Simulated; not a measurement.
RaSe in the zincblende structure

The computed numbers are results of PBE, scalar-relativistic (no spin polarisation) in a plane-wave PAW code at 600 eV, 8×8×8 k-mesh, Gaussian smearing of 0.05 eV. The datasets are the program's generated set soft_2.

```
Ra Se
1.0
     0.00000    3.76453    3.76453
     3.76453    0.00000    3.76453
     3.76453    3.76453    0.00000
Ra Se
1 1
Direct
  0.00000 0.00000 0.00000
  0.25000 0.25000 0.25000
```

This is a trial structure: the heavier alkaline earths' oxides and chalcogenides take the rock-salt structure.

The geometry was relaxed with PBE and stays fixed; the gap of the first row includes a band path, the others are on their meshes. A negative pressure means that the level wants a smaller cell.

```
level  k-mesh  gap (eV)  P (GPa)  rough cost (core-min)
  PBE   8×8×8      1.98      0.0                      –
```

Problem. One more run on this cell gave a gap of 2.32 eV, a pressure of -0.1 GPa. Which level was it?
A. PBEsol (8×8×8)
B. r²SCAN (8×8×8)
C. PBE with spin–orbit coupling (8×8×8)
D. LDA (8×8×8)

Solution. B.

Problem. One more run on this cell gave a gap of 1.69 eV, a pressure of -1.7 GPa. Which level was it?
A. LDA (8×8×8)
B. r²SCAN (8×8×8)
C. PBEsol (8×8×8)
D. PBE with spin–orbit coupling (8×8×8)

Solution. A.

The levels offered and not asked for:
| level | k-mesh | gap (eV) | P (GPa) | rough cost (core-min) |
| --- | --- | --- | --- | --- |
| PBE with spin–orbit coupling | 8×8×8 | 1.84 | -0.1 | 2.1 |
| PBEsol | 8×8×8 | 1.87 | -1.0 | 0.4 |

**Why the levels differ.**

To first order a pressure P at this geometry moves the equilibrium volume by ΔV/V ≈ P/B0, with B0 = 22 GPa from PBE's equation of state: PBE with spin–orbit coupling −0.09/21.8 = −0.4 %, about 53.1 Å³/atom; r²SCAN −0.07/21.8 = −0.3 %, about 53.2 Å³/atom; PBEsol −1.00/21.8 = −4.6 %, about 50.9 Å³/atom; LDA −1.71/21.8 = −7.8 %, about 49.2 Å³/atom (from 53.35). These are estimates, not relaxations, and those over 6 % overshoot where the cell shrinks, since it stiffens.

The pressures rise from LDA over PBEsol to PBE. The gradient terms favour an uneven density and so weaken the binding; PBEsol's are smaller than PBE's, and LDA has none.

Spin–orbit coupling narrows the gap on the mesh by 0.13 eV: it mixes and splits the levels near the band edges, and the outer parts move into the gap.

Semilocal functionals underestimate band gaps, commonly by a third or more.

Pressures are a third of the stress tensor's trace; costs are rough, on shared cores.

Hardware used for the timed runs behind this: 2 threads of Arm Neoverse V2. The hosts were shared with other jobs. The program was a development build.
